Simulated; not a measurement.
The guess for Pt₂W was made by a generator: random cell by space group and Wyckoff sites (P6/mmm, No. 191). Lengths were set from tabulated atomic sizes, so they are only a guess.

```
Pt W
1.0
     3.49947    0.00000    0.00000
    -1.74974    3.03063    0.00000
     0.00000    0.00000    5.31876
Pt W
2 1
Direct
  0.00000 0.00000 0.81270
  0.00000 0.00000 0.18730
  0.00000 0.00000 0.50000
```

Theory: DFT PBE, scalar-relativistic, plane waves, PAW. Cutoff 420 eV, Gaussian smearing, Γ-centred meshes. Cell and atoms relax first on a coarse mesh and then on a finer one. In between, the cell is made exact in the group found at 0.06 Å. In metals the finer mesh still leaves noise of several meV/atom or more. The steps can't lower the symmetry of their start. No spin polarisation.

A guess keeps its type if space group and coordination stay and the shape of the cell changes little (axis ratios within about 15 %, angles within 6°); the volume may change.

Problem. Does this structure survive the relaxation?

Solution. It doesn't keep its type. The symmetry stays P6/mmm (No. 191). The volume per atom shrinks by 6.8 %, from 18.8 to 17.5 Å³. The shortest distance goes from 1.66 Å (Pt–W) to 2.52 Å (Pt–W). The ratio c/a of the conventional cell changes by a factor of 1.94. Counting neighbours within 15 % of an atom's shortest distance, the start has Pt 1, W 2 and the end Pt 7, W 8. In detail, at the end around Pt lie 1 W at 2.52 Å, 6 Pt at 2.74 Å and 1 Pt at 3.05 Å; W is surrounded by 2 Pt at 2.52 Å and 6 W at 2.74 Å.

Space group P6/mmm (No. 191). a = 2.741 Å, b = 2.741 Å, c = 8.086 Å, α = 90.00°, β = 90.00°, γ = 120.00°
| atom | site | symmetry | x | y | z |
| --- | --- | --- | --- | --- | --- |
| Pt | 2e | 6mm | 0.0000 | 0.0000 | 0.8116 |
| W | 1b | 6/mmm | 0.0000 | 0.0000 | 0.5000 |

The last run used an 18×18×6 mesh (in the run's order of axes) for its 3-atom cell and Gaussian smearing of 0.10 eV. These runs have no spin–orbit coupling, which can matter for Pt and W. A structure relaxed within its symmetry needn't be a true minimum.

Wall time of the runs with 3 atoms in the input, where recorded: PBE single point, 0.69 s; PBE cell relaxation (2 runs), 12 to 16 s each. They ran on one thread of AMD EPYC 9R45 (Zen 5). Launch command: `dft run input.yaml --threads 1 --pin off --max-ram 2560MiB --backend cpu --events-out ev --progress --plain --runs-dir out`. This isn't a like-for-like benchmark. The hosts were shared, so the times are rough. The program was a development build.
